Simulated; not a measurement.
GeSe (GeS-type puckered monolayer), relaxed with r2SCAN in a PAW code. In-plane lattice: a = 4.727 Å, b = 3.767 Å, γ = 90.0°; thickness between the outer nuclei 2.60 Å. Ge is surrounded by 3 Se at 2.53–2.56 Å; Se is surrounded by 3 Ge at 2.53–2.56 Å.

The axes x, y and z are those of this cell:
```xyz
4
Lattice="4.7270 0.0000 0.0000 0.0000 3.7667 0.0000 0.0000 0.0000 28.5898" Properties=species:S:1:pos:R:3 pbc="T T F"
Ge    0.5547    0.0000   10.8025
Se    2.2815    1.8833   10.6466
Ge    2.9182    1.8833    8.1975
Se   -0.0820    0.0000    8.3534
```
Two periodic directions, a and b.

Unstrained: With PBE the valence top lies at Γ–X (0.77 of the way from Γ) and the conduction bottom at Γ–Y (0.76 of the way from Γ), 1.498 eV higher; the smallest vertical gap, at Γ–X (0.77 of the way from Γ), is 1.663 eV. With r2SCAN the valence top lies at Γ–X (0.77 of the way from Γ) and the conduction bottom at Γ–Y (0.75 of the way from Γ), 1.786 eV higher; the smallest vertical gap, at Γ, is 1.981 eV. With HSE06 the valence top lies at Γ–X (0.77 of the way from Γ) and the conduction bottom at Γ–Y (0.76 of the way from Γ), 2.084 eV higher; the smallest vertical gap, at Γ–X (0.77 of the way from Γ), is 2.305 eV. With r2SCAN+SOC the valence top lies at Γ–X (0.77 of the way from Γ) and the conduction bottom at Γ–Y (0.76 of the way from Γ), 1.757 eV higher; the smallest vertical gap, at Γ, is 1.959 eV. Meshes: PBE 6×8×1, r2SCAN 6×8×1, HSE06 4×6×1, r2SCAN+SOC 6×8×1. Strains are changes of length per length. After each strain the atoms were relaxed again with r2SCAN within the symmetry that the strain leaves, so tilts or polar shifts that break it weren't tested; points keep the names that they have in the unstrained zone. Simulation only: non-magnetic, and no claim that this is the phase found in nature.

**Question.** Apply uniaxial -3.0 % along y, other directions held. How far does the gap move, against the unstrained cell?

**Answer.** PBE: the gap goes from 1.498 to 1.277 eV (-0.221 eV); the edges go from Γ–X (0.77) → Γ–Y (0.76) to Γ–X (0.79) → Γ–Y (0.76). HSE06: the gap goes from 2.084 to 1.850 eV (-0.234 eV); the edges go from Γ–X (0.77) → Γ–Y (0.76) to Γ–X (0.79) → Γ–Y (0.76). r2SCAN+SOC: the gap goes from 1.757 to 1.540 eV (-0.217 eV); the edges go from Γ–X (0.77) → Γ–Y (0.76) to Γ–X (0.79) → Γ–Y (0.76).

**Question.** Estimate what uniaxial -2.0 % along y, other directions held does to the gap.

**Answer.** PBE: the gap goes from 1.498 to 1.349 eV (-0.149 eV); the edges go from Γ–X (0.77) → Γ–Y (0.76) to Γ–X (0.78) → Γ–Y (0.76). HSE06: the gap goes from 2.084 to 1.925 eV (-0.159 eV); the edges go from Γ–X (0.77) → Γ–Y (0.76) to Γ–X (0.78) → Γ–Y (0.76). r2SCAN+SOC: the gap goes from 1.757 to 1.610 eV (-0.147 eV); the edges go from Γ–X (0.77) → Γ–Y (0.76) to Γ–X (0.78) → Γ–Y (0.76).

**Question.** Estimate what uniaxial +2.0 % along y, other directions held does to the gap.

**Answer.** PBE: the gap goes from 1.498 to 1.620 eV (+0.122 eV); the edges go from Γ–X (0.77) → Γ–Y (0.76) to Γ–X (0.75) → Γ–X (0.77). HSE06: the gap goes from 2.084 to 2.246 eV (+0.162 eV); it turns from indirect (Γ–X (0.77) → Γ–Y (0.76)) to direct (Γ–X (0.77)).

**Question.** Apply uniaxial +3.0 % along y, other directions held. How far does the gap move, against the unstrained cell?

**Answer.** PBE: the gap goes from 1.498 to 1.602 eV (+0.104 eV); the edges go from Γ–X (0.77) → Γ–Y (0.76) to Γ → Γ–X (0.76). HSE06: the gap goes from 2.084 to 2.229 eV (+0.145 eV); it turns from indirect (Γ–X (0.77) → Γ–Y (0.76)) to direct (Γ–X (0.76)). r2SCAN+SOC: the gap goes from 1.757 to 1.898 eV (+0.141 eV); it turns from indirect (Γ–X (0.77) → Γ–Y (0.76)) to direct (Γ–X (0.76)).

**Question.** Apply uniaxial +1.0 % along y, other directions held. How far does the gap move, against the unstrained cell?

**Answer.** PBE: the gap goes from 1.498 to 1.571 eV (+0.073 eV); the edges go from Γ–X (0.77) → Γ–Y (0.76) to Γ–X (0.76) → Γ–Y (0.75). HSE06: the gap goes from 2.084 to 2.161 eV (+0.077 eV); the edges go from Γ–X (0.77) → Γ–Y (0.76) to Γ–X (0.76) → Γ–Y (0.75). r2SCAN+SOC: the gap goes from 1.757 to 1.829 eV (+0.072 eV); the edges go from Γ–X (0.77) → Γ–Y (0.76) to Γ–X (0.76) → Γ–Y (0.75).

**Question.** Estimate what uniaxial +4.0 % along y, other directions held does to the gap.

**Answer.** PBE: the gap goes from 1.498 to 1.559 eV (+0.061 eV); the edges go from Γ–X (0.77) → Γ–Y (0.76) to Γ → Γ–X (0.76). HSE06: the gap goes from 2.084 to 2.220 eV (+0.136 eV); it turns from indirect (Γ–X (0.77) → Γ–Y (0.76)) to direct (Γ–X (0.76)). r2SCAN+SOC: the gap goes from 1.757 to 1.850 eV (+0.093 eV); the edges go from Γ–X (0.77) → Γ–Y (0.76) to Γ → Γ–X (0.76).

**Question.** Estimate what uniaxial -4.0 % along y, other directions held does to the gap.

**Answer.** PBE: the gap goes from 1.498 to 1.203 eV (-0.295 eV); the edges go from Γ–X (0.77) → Γ–Y (0.76) to Γ–X (0.79) → Γ–Y (0.77). HSE06: the gap goes from 2.084 to 1.770 eV (-0.314 eV); the edges go from Γ–X (0.77) → Γ–Y (0.76) to Γ–X (0.80) → Γ–Y (0.77). r2SCAN+SOC: the gap goes from 1.757 to 1.467 eV (-0.290 eV); the edges go from Γ–X (0.77) → Γ–Y (0.76) to Γ–X (0.79) → Γ–Y (0.77).

**Question.** Apply uniaxial -1.0 % along y, other directions held. How far does the gap move, against the unstrained cell?

**Answer.** PBE: the gap goes from 1.498 to 1.422 eV (-0.076 eV). HSE06: the gap goes from 2.084 to 2.004 eV (-0.080 eV). r2SCAN+SOC: the gap goes from 1.757 to 1.682 eV (-0.075 eV).

Only the levels marked +SOC include spin-orbit coupling.

Where an edge lies off the special points, it is a point of the mesh or the k point where a search put PBE's edge or least direct gap, reused for the other functionals, whose own edges may lie a little apart.

The meshes of the hybrids are coarse, so their gaps aren't converged to the digits shown.

Run times: 26 timed runs behind this (inputs of 4 atoms) took 8.8 s to 2 min of wall time each (median 16 s), on 2 threads of AMD EPYC 7R13 (Zen 3), plus one NVIDIA H100 GPU for 17 of the runs. For example: PBE single point (8 runs), 12 to 16 s each on 2 threads; r2SCAN single point, 32 s on 2 threads; HSE06 single point (9 runs), 50 s to 2 min each on one NVIDIA H100 GPU, with 2 threads. This isn't a like-for-like benchmark. The hosts were shared, so the times are rough. The program was a development build.
